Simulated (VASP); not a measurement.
Runs of VASP 6.6.1 on C3OH6. The cell holds a molecule in a box, 10 atoms: a = 14.328 Å, b = 14.828 Å, c = 15.328 Å, α = 90.00°, β = 90.00°, γ = 90.00°. 

```tsv
task	level	cell	atoms held fixed (from 0)	gap on the mesh (eV)	largest force (eV/Å)
single point	PBE	as given	-	5.63	(a)
single point	RPBE+D3(BJ)	as given	-	5.52	0.29
relaxation of the atoms	PBE+D3(BJ)	atoms relaxed	[0]	5.63	-
single point	RPBE	as given	-	5.52	0.36
```

Alike in all rows: potentials or basis VASP PAW PBE potentials, release 64 (C, O, H); no spin polarisation; k mesh 1 × 1 × 1; cutoff (eV) 400; smearing gaussian 0.01 eV.

Task: Estimate the missing entries.

Result: (a) 0.04.

Caveats: the PAW data sets were made with another functional, which shifts forces and pressure a little (some runs).

Cost: 4 timed runs behind this (inputs of 10 atoms) needed 89 s to 12 min of wall time each, on 4 MPI ranks of Intel Xeon Platinum 8488C (Sapphire Rapids). The hosts were shared with other jobs, which can slow a run.
